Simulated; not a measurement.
**The H-CC-Cl chair monolayer between two gates**

Wanted: Fermi level and gate voltage of the H-CC-Cl chair monolayer as it is charged.

Method: plane-wave DFT, PBE-D3(BJ), built-in PAW, in the first sound run; inputs show where later runs differ.

### Step 1. Set-up

The cell holds 4 atoms: 1 Cl, 2 C and 1 H. Cell: a = 2.508 Å, b = 2.508 Å, c = 37.757 Å, α = 90.0°, β = 90.0°, γ = 120.0°. Vacuum lies along c.

### Step 2. Relaxation

The starting cell is a guess, so the in-plane lattice and the atoms are relaxed first, with the slab cut off from its images along the normal.

input.yaml

```yaml
crystal:
  lattice:
    - [2.508, 0.0, 0.0]
    - [-1.254, 2.1719917127, 0.0]
    - [0.0, 0.0, 37.7566666646]
  atoms:
    - { symbol: Cl, position: [0.6666666667, 0.3333333333, 0.455548689] }
    - { symbol: C, position: [0.6666666667, 0.3333333333, 0.5026926812] }
    - { symbol: C, position: [0.3333333333, 0.6666666667, 0.5161119449] }
    - { symbol: H, position: [0.3333333333, 0.6666666667, 0.544451311] }
  periodic: [true, true, false]
kpoints:
  mp_grid: { grid: [18, 18, 1] }
hamiltonian:
  xc: pbe
  dispersion: d3bj
scf:
  occupations: { method: fermi_dirac, width: 0.05 }
  convergence: { dr2_threshold: 1.0e-09 }
relax:
  f_tol: 0.004
  max_steps: 90
  cell: {}
output:
  write_potential: true
  write_density: true
  volumetric_format: npy
```

Run with:

```sh
$ dft run input.yaml --threads 4 --pin off --max-ram 6144MiB --backend cpu --events-out ev --progress --plain --runs-dir out
```

Numbers of over 12 decimals in the logs are rounded to 6 here.

What it wrote:

```text
Warning: relax.cell: scf.convergence.dr2_threshold = 1e-9 eV is looser than the 2.24214562447e-10 eV advised for a relaxation that steers and ends on the stress (1e-10 eV for each atom of the cell: 4, times the square of relax.cell.stress_2d_tol = 0.05 N/m over 13.4 Å (the atoms' height at the walk's start and 5 Å past either face), 3.743e-2 GPa, over a crystal's default 0.05). What an SCF threshold leaves in a stress goes as its square root, and in the free energy as the threshold itself, and one threshold admits the most on a small cell: [figures from the program's tests cut] Set scf.convergence.dr2_threshold to 2.24214562447e-10 eV or tighter. [rest of the remark cut]
Engine: dft, aarch64-unknown-linux-gnu
Pseudopotentials: kind: paw
Pseudopotential: Cl, paw, valence charge 7, recommended cutoff 420 eV (normal), Cl.paw
Pseudopotential: C, paw, valence charge 4, recommended cutoff 420 eV (normal), C.paw
Pseudopotential: H, paw, valence charge 1, recommended cutoff 420 eV (normal), H.paw
Functional definition: PBE
  parameter kappa = 0.804
  parameter beta = 0.066725
  exchange = pbe_x(kappa = kappa, mu = beta*pi^2/3)
  correlation = pbe_c(beta = beta)
Crystal: 4 atoms, lattice volume = 205.674 Å³
Basis set: ecut = 420 eV, 4021 PW (Γ), exchange–correlation on 36×36×512 points (8 copies of the dense FFT grid, shifted against one another)
Bands: 12, of which v1, the nominal top of the filled ones, is band 8 counted from 1 (7 counted from 0)
Symmetry: 6 space group operations
Space group: P3m1 (ITA 156), of the structure as read, at distance tolerance 5.9e-5 Å
k-points: 37 of 324 (time reversal used)
Non-local potential: Cl, projectors of the file, l = 0: 2, l = 1: 2, l = 2: 2
Non-local potential: C, projectors of the file, l = 0: 2, l = 1: 2, l = 2: 1
Non-local potential: H, projectors of the file, l = 0: 2, l = 1: 1
PAW form: soft (Blöchl's): semilocal exchange-correlation on the pseudo side does not see the compensation charge
PAW one-centre angular grid: Cl, 110 points (default); XC on 64 Gauss nodes
PAW one-centre angular grid: C, 110 points (default); XC on 64 Gauss nodes
PAW one-centre angular grid: H, 110 points (default); XC on 64 Gauss nodes
Initial density: superposition of atomic densities (neutral atoms: chi_scale 0, normalization atom), corrected by the library's trained network
Initial wavefunctions: pseudopotential atomic-orbital guess
Functional: x = pbe(κ = 0.804, μ = 0.219515), c = pbe(β = 0.066725)
SCF iter   1: F=—  HF=-1595.149903 eV  |F-HF|=—  |Δ(HF+E_count)|=         —  Δρ=8.93e-3  dr2=7.13e-1  ethr=1.77e-3  ⟨swp⟩=12.8  Hψ=4945  notcnv=0
preconditioner: auto → LDOS  [insulator: Δε(μ)=0.163 eV  Ē_g=13.735 eV  σ=0.050 eV  W_gap=0.64  n_scr=20 (ndim 8)  ℏωp=10.4 eV  f_vac=0.809  D(μ)=0.64/eV (n_scr^D=8)  ε∞_Penn≈1.6  β→1.0]
SCF iter   2: F=—  HF=-1595.051307 eV  |F-HF|=—  |Δ(HF+E_count)|=   9.86e-2  Δρ=5.27e-3  dr2=1.17e-1  ethr=1.77e-3  ⟨swp⟩=4.3  Hψ=1407  notcnv=0
SCF iter   3: F=—  HF=-1595.035846 eV  |F-HF|=—  |Δ(HF+E_count)|=   1.55e-2  Δρ=2.94e-3  dr2=8.59e-2  ethr=7.31e-4  ⟨swp⟩=4.2  Hψ=1286  notcnv=0
SCF iter   4: F=—  HF=-1595.025402 eV  |F-HF|=—  |Δ(HF+E_count)|=   1.04e-2  Δρ=1.13e-3  dr2=1.99e-2  ethr=5.37e-4  ⟨swp⟩=3.1  Hψ=852  notcnv=0
SCF iter   5: F=—  HF=-1595.023750 eV  |F-HF|=—  |Δ(HF+E_count)|=   1.65e-3  Δρ=2.34e-4  dr2=2.15e-3  ethr=1.25e-4  ⟨swp⟩=4.4  Hψ=1033  notcnv=0  defer=1
SCF iter   6: F=—  HF=-1595.023647 eV  |F-HF|=—  |Δ(HF+E_count)|=   1.03e-4  Δρ=9.98e-5  dr2=1.64e-4  ethr=1.34e-5  ⟨swp⟩=3.1  Hψ=819  notcnv=0  defer=1
SCF iter   7: F=—  HF=-1595.023642 eV  |F-HF|=—  |Δ(HF+E_count)|=   4.60e-6  Δρ=5.12e-5  dr2=2.48e-5  ethr=1.03e-6  ⟨swp⟩=3.4  Hψ=1004  notcnv=0
SCF iter   8: F=—  HF=-1595.023636 eV  |F-HF|=—  |Δ(HF+E_count)|=   6.59e-6  Δρ=2.96e-5  dr2=2.57e-6  ethr=1.55e-7  ⟨swp⟩=2.8  Hψ=833  notcnv=0
SCF iter   9: F=—  HF=-1595.023636 eV  |F-HF|=—  |Δ(HF+E_count)|=   4.43e-7  Δρ=1.01e-5  dr2=3.54e-7  ethr=1.60e-8  ⟨swp⟩=3.4  Hψ=994  notcnv=0
SCF iter  10: F=—  HF=-1595.023655 eV  |F-HF|=—  |Δ(HF+E_count)|=   1.91e-5  Δρ=2.51e-6  dr2=5.37e-8  ethr=2.21e-9  ⟨swp⟩=2.9  Hψ=839  notcnv=0
SCF iter  11: F=—  HF=-1595.023655 eV  |F-HF|=—  |Δ(HF+E_count)|=   4.50e-8  Δρ=1.02e-6  dr2=9.15e-9  ethr=3.36e-10  ⟨swp⟩=3.1  Hψ=841  notcnv=0
SCF iter  12: F=-1595.023655 eV  HF=-1595.023655 eV  |F-HF|=5.03e-10  |Δ(HF+E_count)|=   5.93e-9  Δρ=1.96e-7  dr2=2.74e-10  ethr=6.25e-12  ⟨swp⟩=10.0  Hψ=3880  notcnv=0
SCF 1 converged in 12 iterations: F = -1595.023655 eV  dr2 = 2.74e-10
  greatest PAW one-centre occupation: 0.922 electrons in one spin orbital (limit 2), on the Cl atom at site 0 (counted from 0), in its partial waves of l = 0
relax step   1: F+E_penalty+E_count = -1595.02365544 eV  Δ(F+E_penalty+E_count) = +0.000e0 eV  max|allowed force component| = 2.581e0 eV/Å  Δτ_max = 0.0000 Å  P = +28.756 N/m  Ω = 205.674 Å³  fix = [c, alpha, beta]  reactions: c +0.000 N/m  (12 SCF iters, accepted)
Crystal: 4 atoms, lattice volume = 226.210 Å³
Basis set: ecut = 420 eV, 4537 PW (Γ), exchange–correlation on 36×36×512 points (8 copies of the dense FFT grid, shifted against one another)
Initial density: handed on by an earlier stage of this run
Initial wavefunctions: those handed on with the density
SCF iter   1: F=—  HF=-1595.808003 eV  |F-HF|=—  |Δ(HF+E_count)|=         —  Δρ=8.60e-3  dr2=7.13e-1  ethr=3.10e-3  ⟨swp⟩=9.9  Hψ=3811  notcnv=0
preconditioner: auto → LDOS  [insulator: Δε(μ)=0.279 eV  Ē_g=13.767 eV  σ=0.050 eV  W_gap=0.88  n_scr=20 (ndim 8)  ℏωp=9.9 eV  f_vac=0.809  D(μ)=0.04/eV (n_scr^D=2)  ε∞_Penn≈1.5  β→1.0]
SCF iter   2: F=—  HF=-1596.149585 eV  |F-HF|=—  |Δ(HF+E_count)|=   3.42e-1  Δρ=1.61e-2  dr2=6.84e0  ethr=3.10e-3  ⟨swp⟩=5.4  Hψ=1604  notcnv=0  defer=1  recentre
SCF iter   3: F=—  HF=-1595.726780 eV  |F-HF|=—  |Δ(HF+E_count)|=   4.23e-1  Δρ=4.03e-3  dr2=2.33e-1  ethr=3.10e-3  ⟨swp⟩=4.2  Hψ=1312  notcnv=0
SCF iter   4: F=—  HF=-1595.703377 eV  |F-HF|=—  |Δ(HF+E_count)|=   2.34e-2  Δρ=6.56e-4  dr2=4.73e-3  ethr=1.46e-3  ⟨swp⟩=2.6  Hψ=982  notcnv=0
SCF iter   5: F=—  HF=-1595.702903 eV  |F-HF|=—  |Δ(HF+E_count)|=   4.73e-4  Δρ=2.73e-4  dr2=7.64e-4  ethr=2.95e-5  ⟨swp⟩=3.5  Hψ=1103  notcnv=0
SCF iter   6: F=—  HF=-1595.702834 eV  |F-HF|=—  |Δ(HF+E_count)|=   6.97e-5  Δρ=1.13e-4  dr2=4.05e-4  ethr=4.77e-6  ⟨swp⟩=3.4  Hψ=892  notcnv=0
SCF iter   7: F=—  HF=-1595.702826 eV  |F-HF|=—  |Δ(HF+E_count)|=   7.40e-6  Δρ=8.28e-5  dr2=2.89e-4  ethr=2.53e-6  ⟨swp⟩=1.5  Hψ=528  notcnv=0
[...]
relax step   9: F+E_penalty+E_count = -1595.95053091 eV  Δ(F+E_penalty+E_count) = -6.884e-4 eV  max|allowed force component| = 3.012e-3 eV/Å  Δτ_max = 0.0005 Å  P = +0.159 N/m  Ω = 246.629 Å³  energy of the carried Pulay correction = -5.272e-4 eV  fix = [c, alpha, beta]  reactions: c +0.000 N/m  (7 SCF iters, accepted)
relax step  10: F+E_penalty+E_count = -1595.95030809 eV  Δ(F+E_penalty+E_count) = +2.228e-4 eV  max|allowed force component| = 1.135e-1 eV/Å  Δτ_max = 0.0016 Å  P = -0.024 N/m  Ω = 246.966 Å³  energy of the carried Pulay correction = -6.578e-4 eV  fix = [c, alpha, beta]  (7 SCF iters, rejected (line search))
relax step  11: F+E_penalty+E_count = -1595.95049924 eV  Δ(F+E_penalty+E_count) = +3.167e-5 eV  max|allowed force component| = 3.882e-4 eV/Å  Δτ_max = 0.0001 Å  P = +0.073 N/m  Ω = 246.793 Å³  energy of the carried Pulay correction = -5.907e-4 eV  fix = [c, alpha, beta]  reactions: c +0.000 N/m  (7 SCF iters, accepted)
relax step  12: F+E_penalty+E_count = -1595.95045296 eV  Δ(F+E_penalty+E_count) = +4.628e-5 eV  max|allowed force component| = 8.405e-5 eV/Å  Δτ_max = 0.0000 Å  P = +0.000 N/m  Ω = 246.934 Å³  energy of the carried Pulay correction = -6.456e-4 eV  fix = [c, alpha, beta]  reactions: c +0.000 N/m  (6 SCF iters, accepted)
iter 1 solved again at ethr=1.24e-6 eV; its pass at ethr=3.10e-3 eV (dr2=1.98e-4 eV) is discarded
SCF iter   1: F=—  HF=-1595.950636 eV  |F-HF|=—  |Δ(HF+E_count)|=         —  Δρ=3.31e-5  dr2=1.37e-7  ethr=1.24e-6  ⟨swp⟩=4.5  Hψ=6148  notcnv=0
eigensolver tolerance schedule: the retry pair's looser diagonalisation over-reported the residual by 1442.27 of it (diagonalisation noise at 1.36 of the residual, at the tolerance the schedule requests for it); recorded, not acted on — ethr = c·dr2/N_el stays at c = 1.0e-1
preconditioner: auto → Resta (q_TF=auto, 1.729 Å⁻¹)  ε∞=1.5  [insulator: Δε(μ)=0.414 eV  Ē_g=12.844 eV  σ=0.050 eV  W_gap=0.97  n_scr=20 (ndim 8)  ℏωp=9.5 eV  f_vac=0.824  D(μ)=0.01/eV (n_scr^D=0)  ε∞_Penn≈1.5  vacuum switching on, ρ_ref=1.2e-2 e/Å³]
SCF iter   2: F=—  HF=-1595.950936 eV  |F-HF|=—  |Δ(HF+E_count)|=   3.00e-4  Δρ=1.65e-5  dr2=3.16e-8  ethr=8.58e-10  ⟨swp⟩=4.5  Hψ=1238  notcnv=0
SCF iter   3: F=—  HF=-1595.951068 eV  |F-HF|=—  |Δ(HF+E_count)|=   1.32e-4  Δρ=3.17e-6  dr2=2.00e-8  ethr=1.97e-10  ⟨swp⟩=3.8  Hψ=1071  notcnv=0
SCF iter   4: F=—  HF=-1595.951076 eV  |F-HF|=—  |Δ(HF+E_count)|=   8.59e-6  Δρ=1.43e-6  dr2=1.35e-8  ethr=1.25e-10  ⟨swp⟩=2.6  Hψ=667  notcnv=0
SCF iter   5: F=—  HF=-1595.951079 eV  |F-HF|=—  |Δ(HF+E_count)|=   2.31e-6  Δρ=7.05e-7  dr2=2.42e-9  ethr=8.43e-11  ⟨swp⟩=2.3  Hψ=575  notcnv=0
iter 6 met the thresholds in force, and the SCF goes on: an eigenvalue changes by 4.83 meV, over its tolerance of 1.13 meV (output.eigenvalues, Limitations)
SCF iter   6: F=-1595.951080 eV  HF=-1595.951080 eV  |F-HF|=1.70e-7  |Δ(HF+E_count)|=   1.15e-6  Δρ=4.70e-7  dr2=7.11e-10  ethr=6.25e-12  ⟨swp⟩=16.8  Hψ=4047  notcnv=0
iter 7 met the thresholds in force, and the SCF goes on: an eigenvalue changes by 4.29 meV, over its tolerance of 1.01 meV (output.eigenvalues, Limitations)
SCF iter   7: F=-1595.951080 eV  HF=-1595.951080 eV  |F-HF|=2.04e-8  |Δ(HF+E_count)|=   1.50e-7  Δρ=5.28e-8  dr2=8.65e-12  ethr=4.44e-12  ⟨swp⟩=9.2  Hψ=3366  notcnv=0
Mixer restart at iter 7: flushing history
SCF iter   8: F=-1595.951080 eV  HF=-1595.951080 eV  |F-HF|=8.32e-11  |Δ(HF+E_count)|=   2.04e-8  Δρ=7.70e-8  dr2=9.40e-11  ethr=1.00e-12  ⟨swp⟩=7.6  Hψ=2990  notcnv=0
SCF 13 converged in 8 iterations: F = -1595.951080 eV  dr2 = 9.40e-11
relax step  13: F+E_penalty+E_count = -1595.95108012 eV  Δ(F+E_penalty+E_count) = -6.272e-4 eV  max|allowed force component| = 1.761e-4 eV/Å  Δτ_max = 0.0000 Å  P = +0.003 N/m  Ω = 246.934 Å³  fix = [c, alpha, beta]  reactions: c +0.000 N/m  stress off target by 3.39e-3 N/m on what of the cell is left free  SCF on the basis re-selected at this cell (its energy is not comparable with the rows above)  (8 SCF iters)
basis re-selected at this cell: Δ(F+E_penalty+E_count) = -6.272e-4 eV, ΔP = +0.003 N/m vs the last step (what re-selecting the basis moved, of the pressure what is left beyond the Pulay correction that the steps carried, after the strain that the cell walked since its last selection, with what the two solves' SCF thresholds leave and, on support functions, any second-order correction that the steps lacked; it is no m [...]
WARN: The output density's exchange-correlation potential varies sharply where the density is thin. Do not read a vacuum level from v_tot or v_xc, or from such a field of the output density. On a cell that repeats whose density bears no net charge and no dipole along the vacuum's axis use v_es (v_loc + v_h of the components); under efield.dipole_correction with no amplitude use v_es + v_field, which holds any externa [...]
SCF converged after 8 iterations
an eigenvalue changed by more than its tolerance at an iteration that met the thresholds in force, so the SCF went on 2 times, its first undamped step at iteration 7: the last check found none over its tolerance
Free energy (F): -1595.951080 eV
Harris-Foulkes:  -1595.951080 eV  (|F-HF|=8.32e-11)
Internal energy: -1595.950878 eV  (E = F + TS)
E sigma→0 (E₀):  -1595.950979 eV
Entropy (-TS):   -0.000202 eV (-0.051 meV/atom)
Fermi energy:    -2.188767 eV
--- Per-component energies (eV) ---
  E_band       = -186.262807
  E_kinetic    = 353.819261
  E_local      = -28865.482934  (includes V_loc(G=0)·N_el)
  E_nonlocal   = 82.761827
  E_hartree    = 14252.418666
  E_xc         = -211.931625
  E_vxc        = -252.486609  (∫ρ·V_xc dr)
  E_paw        = -857.402457  (= ΣΔE_a)
  E_vpaw       = -9.710601  (= ΣTr[D̂ρ^β])
  E_aug_tail   = -0.001281  (compensation charges beyond the density's cutoff)
  E_ewald      = 13650.325141
  E_disp       = -0.457477  (pairwise vdW)
  E_smearing   = -0.000202  (= −TS)
  E_closure    = -0.000000  (closes the sum)
  Σ components = -1595.951080   (vs F -1595.951080, Δ=0.00e0)
--- Forces (eV/Å), atoms counted from 1 ---
  atom   1  Cl     0.00000000    -0.00000000    -0.00004136
  atom   2  C      0.00000000     0.00000000    -0.00001150
  atom   3  C      0.00000000    -0.00000000     0.00017772
  atom   4  H      0.00000000     0.00000000    -0.00011825
  max |Σ_I F_I| component: 6.61e-6 eV/Å
--- 2D stress c σ (N/m, compression-positive) ---
        0.003387       0.000000       0.000000
        0.000000       0.003387      -0.000000
        0.000000      -0.000000       0.000000
  P = ½ c Tr σ = 0.0034 N/m
--- Band table (eV; the first three rows and the last of 37) ---
  k-point 0: bands = [... 4 lower, -6.7196, -6.7196, -2.4086, -2.4086, -1.9995, -0.9543, -0.5513, -0.0847]
  k-point 1: bands = [... 4 lower, -7.0452, -6.8318, -2.7012, -2.4594, -1.9251, -0.8727, -0.4735, -0.0157]
  k-point 2: bands = [... 4 lower, -7.8612, -7.1313, -3.4469, -2.6100, -1.7048, -0.6335, -0.2801, 0.1640]
  k-point 36: bands = [... 4 lower, -10.5038, -9.1071, -7.8451, -7.2796, 1.2114, 2.2452, 4.0469, 5.4610]
  the weakly bound empty levels are not read free of the cell's end (no_gap_told)
--- Relaxed structure (11 steps of the walk, 10 accepted, 2 SCFs on fresh bases) ---
  F+E_penalty+E_count = -1595.95108012 eV   max|allowed force component| = 1.761e-4 eV/Å   (the final SCF, on the basis selected at the relaxed cell)
  cell:  # Å, volume = 246.9341 Å³
    - [2.748074, 0, 0]
    - [-1.374037, 2.379902, 0]
    - [0, 0, 37.7566666646]
  atoms:
    - { symbol: Cl, position: [0.666667, 0.333333, 0.456209] }
    - { symbol: C, position: [0.666667, 0.333333, 0.502838] }
    - { symbol: C, position: [0.333333, 0.666667, 0.515250] }
    - { symbol: H, position: [0.333333, 0.666667, 0.544508] }
```

The job ended after 36 s (4 threads of Arm Neoverse V1, shared host; peak memory 0.55 GiB; 2.3 min of CPU time).

Step by step:

| step | energy less that of the first step (eV) | largest force component (eV/Å) | volume (Å³) |
| --- | --- | --- | --- |
| 1 | 0.0000 | 2.5806 | 205.67 |
| 2 | -0.6792 | 1.1906 | 226.21 |
| 3 | -0.8700 | 0.6225 | 241.01 |
| 4 | -0.8811 | 0.4179 | 244.91 |
| 5 | -0.8848 | 0.0773 | 245.32 |
| 6 | -0.8850 | 0.0090 | 245.24 |
| 7 | -0.8850 | 0.0015 | 245.24 |
| 8* | -0.9262 | 0.0207 | 245.24 |
| 9 | -0.9269 | 0.0030 | 246.63 |
| 10 | -0.9267 | 0.1135 | 246.97 |
| 11 | -0.9268 | 0.0004 | 246.79 |
| 12 | -0.9268 | 0.0001 | 246.93 |
| 13* | -0.9274 | 0.0002 | 246.93 |

Relaxation steps marked * repeat the geometry before them on a plane-wave basis chosen anew for their cell, so energy and pressure can jump there. Relaxation step 10 was tried and not accepted.

The run keeps the 6 symmetry operations that it works with, so distortions that break them were not tested.

| cell as run | before | after | change |
| --- | --- | --- | --- |
| a (Å) | 2.508 | 2.748 | +9.6 % |
| b (Å) | 2.508 | 2.748 | +9.6 % |

The atoms that moved most (Å, along periodic axes as changes of fractional coordinates times the final cell, across vacuum about the mean position):

| atom | dx | dy | dz | length |
| --- | --- | --- | --- | --- |
| C3 | 0.000 | 0.000 | -0.033 | 0.033 |
| Cl1 | 0.000 | 0.000 | 0.025 | 0.025 |
| C2 | 0.000 | 0.000 | 0.005 | 0.005 |

The relaxed structure:

```cif
data_structure
_symmetry_space_group_name_H-M 'P 1'
_symmetry_Int_Tables_number 1
_cell_length_a 2.7481
_cell_length_b 2.7481
_cell_length_c 37.7567
_cell_angle_alpha 90.000
_cell_angle_beta 90.000
_cell_angle_gamma 120.000
_cell_volume 246.93
loop_
_atom_site_label
_atom_site_type_symbol
_atom_site_fract_x
_atom_site_fract_y
_atom_site_fract_z
_atom_site_occupancy
Cl1 Cl 0.66667 0.33333 0.45621 1
C2 C 0.66667 0.33333 0.50284 1
C3 C 0.33333 0.66667 0.51525 1
H4 H 0.33333 0.66667 0.54451 1
```

Numbers from this step:

```
energy at zero smearing : -1595.9510 eV
```

The lattice constant a goes from 2.508 to 2.748 Å.

[end of part 1 of 4]

[Logs are printed without paths, hosts, clocks, repeated set-up lines and the standing remarks that a program may print on its own settings, such as how far it seeks lower states.]

[Hosts, paths, dates, database ids (printed as entryN), source tags and the programs' standing remarks are cut or masked in the printed files.]

[Maps of the electrostatic potential energy from the program leave out the sawtooth potential of an applied field or a dipole correction, so their vacuum need not be flat; planar profiles and work functions include it.]
